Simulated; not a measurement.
**Si started in the widest void in α-quartz SiO2, 73 atoms, charge +2**

All numbers come from an electronic-structure code (PAW, plane waves, no spin–orbit coupling) at the single k point (¼, ¼, ¼) without its symmetry partners. The atoms were relaxed with PBEsol in a fixed cell; other functionals are single points on those atoms unless said otherwise. The valence top and gap of the host come from its small cell on a dense mesh, with the band extrema sought between the mesh points, lined up by the mean potential, PBEsol gap 5.72 eV, HSE06 gap 7.67 eV. The charge correction uses an assumed dielectric constant of 4.5.

Relaxed structure:

```
Si O
1.0
     9.90164    0.00000    0.00000
    -4.95082    8.57507    0.00000
     0.00000    0.00000   10.88588
Si O
25 48
Direct
  0.25423 0.02506 0.16817
  0.23342 0.99223 0.65900
  0.24956 0.51490 0.16716
  0.19801 0.48687 0.67324
  0.72039 0.00140 0.15679
  0.73049 0.97978 0.67110
  0.73563 0.51496 0.17137
  0.77692 0.49326 0.67138
  0.00154 0.23508 0.31238
  0.97956 0.22954 0.84486
  0.02152 0.74859 0.32107
  0.00424 0.74829 0.84629
  0.50286 0.26094 0.34726
  0.49786 0.24795 0.82491
  0.50799 0.73356 0.33806
  0.48202 0.72156 0.83250
  0.26502 0.28042 0.99285
  0.23386 0.24611 0.49529
  0.27932 0.78702 0.01298
  0.26550 0.75646 0.49849
  0.74799 0.26594 0.00454
  0.76836 0.24565 0.50028
  0.74506 0.76226 0.99393
  0.79366 0.77231 0.49173
  0.51777 0.50358 0.60082
  0.22612 0.15470 0.10153
  0.18255 0.10366 0.58796
  0.23270 0.66161 0.12294
  0.18160 0.62060 0.60235
  0.67488 0.12884 0.10758
  0.69776 0.09566 0.58852
  0.70705 0.64751 0.11086
  0.73491 0.60419 0.57794
  0.36477 0.10225 0.28930
  0.37181 0.09334 0.75643
  0.38376 0.57112 0.27321
  0.33890 0.56136 0.77382
  0.87652 0.08073 0.24099
  0.84806 0.06733 0.78385
  0.87829 0.58819 0.26908
  0.87948 0.57759 0.78746
  0.42592 0.32132 0.46198
  0.42374 0.31594 0.91986
  0.42805 0.77094 0.45325
  0.42380 0.79966 0.93413
  0.91853 0.27206 0.42512
  0.91083 0.28414 0.95710
  0.95618 0.81344 0.43198
  0.91085 0.80555 0.93238
  0.13326 0.20088 0.37205
  0.12351 0.21054 0.89389
  0.15056 0.71425 0.38111
  0.13072 0.72689 0.92191
  0.63083 0.23135 0.41241
  0.63575 0.22791 0.88294
  0.64707 0.70874 0.39876
  0.60798 0.67944 0.89029
  0.08365 0.38389 0.22285
  0.03877 0.36441 0.73973
  0.09026 0.88017 0.21515
  0.08013 0.86282 0.72966
  0.57770 0.39639 0.24592
  0.58567 0.38689 0.70929
  0.57772 0.87537 0.24095
  0.56365 0.84302 0.71969
  0.29683 0.44420 0.05082
  0.23906 0.39036 0.57019
  0.32982 0.95797 0.06950
  0.30049 0.91937 0.56026
  0.77390 0.42633 0.06398
  0.83076 0.40032 0.58656
  0.75340 0.92109 0.04023
  0.81070 0.90468 0.58386
```

Chemical potentials μ are those of reference phases of the elements at zero temperature by the same functional (the usual solids, diamond for C, grey Sn, and the molecules H2, N2, O2, F2, Cl2, Br2 and S8).

| functional | E(defect) − E(host) − Σ nμ + q·E_VBM (eV) | monopole (eV) | alignment (eV) | formation energy at E_F = VBM (eV) | moment (μB) | wall time, shared host |
| --- | --- | --- | --- | --- | --- | --- |
| PBEsol | -2.88 | 1.86 | 0.09 | -0.93 | 0 (no spin) | 74 s on NVIDIA H100 (relaxation) |

**Question.** Estimate the formation energy and moment that HSE06 gives on these atoms.

**Answer.** -2.69 eV at E_F = VBM (-4.67 eV before the monopole term 1.86 eV and the alignment 0.12 eV), moment 0 (no spin).

HSE06 one-electron levels near the gap (the ten most localised at most), from the host's valence top, not corrected for the charge's images:

```
level (eV)  spin  filling  atoms sharing it  element of the atom with most weight
     -0.07  both     2.00              29.6                                spread
      0.06  both     2.00              29.9                                spread
      0.12  both     2.00              29.6                                spread
      0.21  both     2.00              24.2                                spread
      0.24  both     2.00              20.6                                     O
      0.28  both     2.00              20.9                                     O
      0.30  both     2.00              20.3                                     O
      1.52  both     2.00               3.7                                    Si
      7.08  both     0.00               3.7                                    Si
      7.14  both     0.00               3.3                                    Si
```

All elements are taken at their own reference at once; growth conditions shift these energies, within the limits that competing phases set.

One k point and a cell of this size can leave errors of several tenths of an eV in such numbers.
